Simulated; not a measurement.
Pressure against volume in MgCdTe2

The structure comes from a generated guess, relaxed at this level; another structure or a mixture of phases may lie lower.

Theory: DFT PBE, scalar-relativistic, plane waves, PAW. Cutoff 420 eV, Γ-centred 6×6×4 mesh (4-atom cell), Gaussian smearing of 0.02 eV, no spin polarisation.

```yaml
crystal:
  lattice:
    - [4.64446, 0.00000, 0.00000]
    - [-2.32223, 4.02222, 0.00000]
    - [0.00000, 0.00000, 7.57594]
  atoms:
    - { symbol: Mg, position: [0.66667, 0.33333, 0.49474] }
    - { symbol: Cd, position: [0.33333, 0.66667, 0.99939] }
    - { symbol: Te, position: [0.33333, 0.66667, 0.37765] }
    - { symbol: Te, position: [0.66667, 0.33333, 0.86821] }
```

The cell was set to several volumes, with shape and atoms relaxed at each where symmetry leaves them free. Pressure is positive in compression, and energies count from the lowest row.

| row | V (Å³/atom) | P (GPa) | ΔE (meV/atom) | gap on mesh (eV) |
| --- | --- | --- | --- | --- |
| 1 | 31.136 | 5.82 | 68.7 | 1.66 |
| 2 | 32.197 | ? | ? | ? |
| 3 | 33.259 | 2.43 | 15.2 | 1.45 |
| 4 | 34.320 | 1.12 | 3.6 | 1.34 |
| 5 | 35.382 | 0.00 | 0.0 | 1.25 |
| 6 | 36.443 | -0.95 | 3.3 | 1.15 |
| 7 | 37.504 | -1.76 | 12.3 | 1.06 |
| 8 | 38.920 | -2.65 | 32.0 | 0.95 |

**Question.** Find B = −V·ΔP/ΔV from rows 4 and 6 and from rows 1 and 3, and from the two its slope B′ and its value B0 at zero pressure.

**Answer.** Rows 4 and 6 give −(34.320 + 36.443)/2 × (-0.95 − (1.12))/(36.443 − 34.320) = 34.5 GPa at a mean pressure of 0.09 GPa. Rows 1 and 3 give −(31.136 + 33.259)/2 × (2.43 − (5.82))/(33.259 − 31.136) = 51.4 GPa at a mean pressure of 4.12 GPa. So B′ = (51.4 − 34.5)/(4.12 − (0.09)) = 4.19 and B0 = 34.5 − 4.19 × (0.09) = 34.1 GPa. A third-order Birch–Murnaghan fit to all the energies gives B0 = 34.3 GPa and B′ = 4.4.

**Question.** Estimate the pressure and energy of row 2.

**Answer.** From row 5, V0 = 35.382 × (1 + (0.00)/34.1) = 35.382 Å³/atom. Murnaghan's form P = (B0/B′)·[(V0/V)^B′ − 1] gives (34.1/4.19) × [(35.382/32.197)^4.19 − 1] = 3.95 GPa; the computed pressure is 3.99 GPa, so the estimate is off by -0.04 GPa. The work of compression from row 3, with the mean of the two pressures, gives ΔE = 15.2 + (3.95 + 2.43)/2 × (33.259 − 32.197)/160.2 × 1000 = 36.3 meV/atom (1 eV/Å³ = 160.2 GPa); the computed value is 36.4 meV/atom.

**Question.** Fit the gap against pressure through the other rows and estimate it at the computed pressure of row 2.

**Answer.** Over the 7 rows the mean pressure is 0.5729 GPa and the mean gap is 1.266 eV. The sums of products of deviations are S_xx = 49.76 and S_xy = 4.134, so the slope is 4.134/49.76 = 0.08308 (r = 0.99, rms misfit 0.03 eV). At 3.99 GPa the line gives 1.266 + (0.08308) × (3.99 − 0.5729) = 1.55 eV. The computed value is 1.55 eV, so the line is off by 0.00 eV, less than the largest miss among the fitted rows (0.05 eV).

Spin–orbit coupling, which can matter for Te, is left out. Kohn–Sham gaps at this level usually fall short of measured ones. The missing spin–orbit coupling can work the other way here. All volumes keep the k mesh of the relaxed cell. A structure relaxed within its symmetry needn't be a true minimum.

Wall-clock times with 4 atoms in the input, where recorded: PBE cell relaxation, 23 s; PBE fixed-volume relaxation (7 runs), 22 to 28 s each. They ran on one thread of Intel Xeon 6975P-C (Granite Rapids). Launch command: `dft run input.yaml --threads 1 --pin off --max-ram 2560MiB --backend cpu --events-out ev --progress --plain --runs-dir out`. Each time covers all that its run computed. The hosts were shared, and the program was a development build.
